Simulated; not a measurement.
## An added Li started as a split pair with a Li atom in rocksalt LiF, 65 atoms, charge 0

All numbers come from an electronic-structure code (PAW, plane waves, no spin–orbit coupling) at the single k point (¼, ¼, ¼) without its symmetry partners. The atoms were relaxed with PBEsol in a fixed cell; other functionals are single points on those atoms unless said otherwise. The valence top and gap of the host come from its small cell on a dense mesh, with the band extrema sought between the mesh points, lined up by the mean potential, PBEsol gap 9.05 eV, HSE06 gap 11.54 eV.

Cell: a = 8.015 Å, b = 8.015 Å, c = 8.015 Å, α = 90.00°, β = 90.00°, γ = 90.00°.

Nearest atoms after relaxation, from the placed atom (for vacancies from the middle of the vacant sites): F at 1.76 Å, F at 1.76 Å, F at 1.76 Å, Li at 2.17 Å, Li at 2.25 Å, Li at 2.28 Å, Li at 2.29 Å, F at 2.41 Å.

Chemical potentials μ are those of reference phases of the elements at zero temperature by the same functional (the usual solids, diamond for C, grey Sn, and the molecules H2, N2, O2, F2, Cl2, Br2 and S8).

```tsv
functional	E(defect) − E(host) − Σ nμ + q·E_VBM (eV)	monopole (eV)	alignment (eV)	formation energy at E_F = VBM (eV)	moment (μB)	wall time, shared host
PBEsol	4.58	0.00	0.00	4.58	1.0	81 s on 7 threads of Neoverse-V2 (relaxation)
HSE06	4.83	0.00	0.00	4.83	1.0	3.3 min on 7 threads of Neoverse-V2
```

HSE06 one-electron levels near the gap (the ten most localised at most), from the host's valence top:

```csv
level (eV),spin,filling,atoms sharing it,element of the atom with most weight
9.54,up,1.00,7.7,Li
11.78,down,0.00,20.1,spread
```

All elements are taken at their own reference at once; growth conditions shift these energies, within the limits that competing phases set.

One k point and a cell of this size can leave errors of several tenths of an eV in such numbers.
